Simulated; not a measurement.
Method: DFT PBE, scalar-relativistic, plane waves, PAW. Cutoff 420 eV, Γ-centred meshes of about 0.25 Å⁻¹ or finer for metals and 0.3 Å⁻¹ for insulators (2π included), Gaussian smearing. No spin polarisation.

Temperature and zero-point effects are left out.

Two relaxed structures of Ti3SiPd:

A.

```yaml
crystal:
  lattice:
    - [3.49658, 0.00000, 0.00000]
    - [0.00000, 3.49658, 0.00000]
    - [0.00000, 0.00000, 7.43219]
  atoms:
    - { symbol: Ti, position: [0.50000, 0.50000, 0.33619] }
    - { symbol: Ti, position: [0.50000, 0.50000, 0.66381] }
    - { symbol: Ti, position: [0.00000, 0.00000, 0.00000] }
    - { symbol: Si, position: [0.00000, 0.00000, 0.50000] }
    - { symbol: Pd, position: [0.50000, 0.50000, 0.00000] }
```

B.

```yaml
crystal:
  lattice:
    - [4.76513, -4.87723, 0.00000]
    - [4.76513, 4.87723, 0.00000]
    - [0.00000, 0.00000, 3.48496]
  atoms:
    - { symbol: Ti, position: [0.16200, 0.83800, 0.50000] }
    - { symbol: Ti, position: [0.83800, 0.16200, 0.50000] }
    - { symbol: Ti, position: [0.32220, 0.32220, 0.50000] }
    - { symbol: Ti, position: [0.67780, 0.67780, 0.50000] }
    - { symbol: Ti, position: [0.00000, 0.50000, 0.00000] }
    - { symbol: Ti, position: [0.50000, 0.00000, 0.00000] }
    - { symbol: Si, position: [0.12784, 0.12784, 0.00000] }
    - { symbol: Si, position: [0.87216, 0.87216, 0.00000] }
    - { symbol: Pd, position: [0.36655, 0.63345, 0.00000] }
    - { symbol: Pd, position: [0.63345, 0.36655, 0.00000] }
```

Problem. Which would you expect to be lower, and how large is the difference?

Solution. B is lower, by 0.53 eV/atom. A has space group P4/mmm (No. 123), 18.2 Å³/atom and no gap on its mesh; B has space group Cmmm (No. 65), 16.2 Å³/atom and no gap. B holds Si–Si pairs (shortest 2.44 Å); in A the shortest Si–Si distance is 3.50 Å. The denser one is the lower, and pressure would at first widen the difference. In A, around Ti on a site of symmetry 4mm lie 1 Ti at 2.43 Å, 1 Pd at 2.50 Å, 4 Si at 2.76 Å and 8 Ti at 3.50–3.52 Å; Si is surrounded by 8 Ti at 2.76 Å; Pd has 6 Ti at 2.47–2.50 Å; 1 more site not described. In B, Ti on a site of symmetry m2m has 2 Pd at 2.65 Å, 4 Si at 2.65 Å, 5 Ti at 3.07–3.16 Å and 4 Ti at 3.45–3.48 Å; Si is surrounded by 1 Si at 2.44 Å and 8 Ti at 2.54–2.70 Å; Pd has 1 Pd at 2.60 Å and 8 Ti at 2.64–2.76 Å; 2 more sites not described. Both come from trial cells of a structure search.

Trial moments fell under 0.15 μB along the way in P4/mmm and Cmmm; another start might hold them. With atoms moved at random, B came back. A had no clear such test and can be a saddle point.

Wall-clock times with 5 to 10 atoms in the input, where recorded: PBE single point (2 runs), 59 s to 4.4 min each; PBE cell relaxation (2 runs), 1.8 to 13 min each. They ran on one thread of AMD EPYC (Zen 3). Launch command: `dft run input.yaml --threads 1 --pin off --max-ram 2560MiB --backend cpu --events-out ev --progress --plain --runs-dir out`. This isn't a like-for-like benchmark. The hosts were shared, so the times are rough. The program was a development build.
